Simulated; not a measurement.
Here are 2 structures of SbSCl, each relaxed with r2SCAN. The cells were built from prototypes, so some may not be known phases; spin polarisation is off.

Janus 1T monolayer:
```
Sb S Cl
1.0
     3.91653    0.00000    0.00000
    -1.95826    3.39181    0.00000
     0.00000    0.00000   29.60643
Sb S Cl
1 1 1
Direct
  0.00000 0.00000 0.30781
  0.33333 0.66667 0.35530
  0.66667 0.33333 0.24885
```
The sheet repeats along a and b alone.

Janus 2H monolayer:
```
CELL_PARAMETERS angstrom
3.80349 0.00000 0.00000
-1.90175 3.29392 0.00000
0.00000 0.00000 30.03914
ATOMIC_POSITIONS crystal
Sb 0.33333 0.66667 0.30385
S 0.66667 0.33333 0.35449
Cl 0.66667 0.33333 0.24048
```
Periodic in the plane only; c spans the vacuum.

(1) Which is lowest in energy with r2SCAN, and by how much?

(2) Does the order change among the functionals that relaxed these cells?

(3) What gaps does HSE06 give on these cells?

(4) What gaps does PBE give on these cells?

## Answers

(1) Among these cells the lowest with r2SCAN is Janus 1T monolayer, 139 meV an atom below the next, Janus 2H monolayer. Other structures, not computed here, could lie lower.

(2) Not for the lowest cell. PBEsol, LDA, PBE agree on the lowest cell. PBEsol: Janus 1T monolayer 0, Janus 2H monolayer 128 meV an atom. LDA: Janus 1T monolayer 0, Janus 2H monolayer 127 meV an atom.

(3) Janus 1T monolayer: 2.06 i (K–Γ (0.66) → Γ); Janus 2H monolayer: 2.25 i (K–Γ (0.62) → M) (eV; d direct, i indirect).

(4) Janus 1T monolayer: 1.43 i (K–Γ (0.70) → Γ); Janus 2H monolayer: 1.67 i (K–Γ (0.60) → M) (eV; d direct, i indirect).

No spin-orbit coupling is included; it can move band edges with weight on the heavy atoms by tenths of an eV.

Where an edge lies off the special points, it is a point of the mesh or the k point where a search put PBE's edge or least direct gap, reused for the other functionals, whose own edges may lie a little apart.

The meshes of the hybrids are coarse, so their gaps aren't converged to the digits shown.

For some runs the program warns that the potential is rough where the density is thin, which bears on empty states near the vacuum.

Cost: 16 timed runs behind this (inputs of 3 atoms) needed 5.5 to 98 s of wall time each (median 18 s), on 2 to 4 threads of AMD EPYC 7R13 (Zen 3) or Intel Xeon 6975P-C (Granite Rapids), plus one NVIDIA H100 GPU for 6 of the runs. Of these: PBE band structure (2 runs), 5.5 to 9 s each on 2 to 4 threads; HSE06 single point (2 runs), 48 to 98 s each on 2 to 4 threads, plus one NVIDIA H100 GPU for one of the runs. The times give a sense of scale, and aren't a controlled comparison. The hosts were shared with other jobs. The program was a development build.
